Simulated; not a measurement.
Free-standing sheet of LaSeCl, relaxed with PBE+D3(BJ):

```yaml
crystal:
  lattice:
    - [4.39483, 0.00000, 0.00000]
    - [-2.19742, 3.80604, 0.00000]
    - [0.00000, 0.00000, 32.00000]
  periodic: [true, true, false]
  atoms:
    - { symbol: La, position: [0.00000, 0.00000, 0.50224] }
    - { symbol: Se, position: [0.33333, 0.66667, 0.54514] }
    - { symbol: Cl, position: [0.66667, 0.33333, 0.45262] }
```

All runs: unnamed code, plane waves and PAW. First level: PBE+D3(BJ), scalar-relativistic. Plane waves to 420 eV, a k mesh through Γ of 6×6×1 on the computed 3-atom cell and Gaussian smearing (0.02 eV); no spin polarisation. The sheet is isolated along c (Coulomb cut-off).

```yaml
Band_gap_on_the_sampled_k_points: 3.19 eV
Least_direct_gap: 3.23 eV
Ionisation_potential_from_the_Kohn-Sham_band_edge: 7.08 eV (top face), 6.08 eV (bottom face)
Electron_affinity_from_the_Kohn-Sham_band_edge: 3.90 eV (top face), 2.89 eV (bottom face)
```

**Question.** What does PBE+D3(BJ) with spin-orbit coupling give at the same atoms (6×6×1 mesh, 420 eV)?

**Answer.** Band gap on the sampled k points 3.12 eV; least direct gap 3.16 eV; ionisation potential from the Kohn-Sham band edge 7.02 eV (top face), 6.01 eV (bottom face); electron affinity from the Kohn-Sham band edge 3.90 eV (top face), 2.89 eV (bottom face).

Empty f levels come out too low without a Hubbard U and can form the conduction band's edge or flat bands above it. The sheet is a generated trial structure of the 1T type, which may not exist.

Spin-orbit coupling narrows the gap by 0.07 eV: against the vacuum the valence top moves by +0.07 eV and the conduction bottom by 0.00 eV.

Wall time of the runs with 3 atoms in the input: PBE+D3(BJ) single point, 37 s; PBE+D3(BJ) single point with spin-orbit coupling, 2 min. They ran on 2 threads of Arm Neoverse V1. Launch command: `dft run input.yaml --threads 2 --pin off --max-ram 5632MiB --backend cpu --events-out ev --progress --plain --runs-dir out`. Each time covers all that its run computed. The hosts were shared, and the program was a development build.
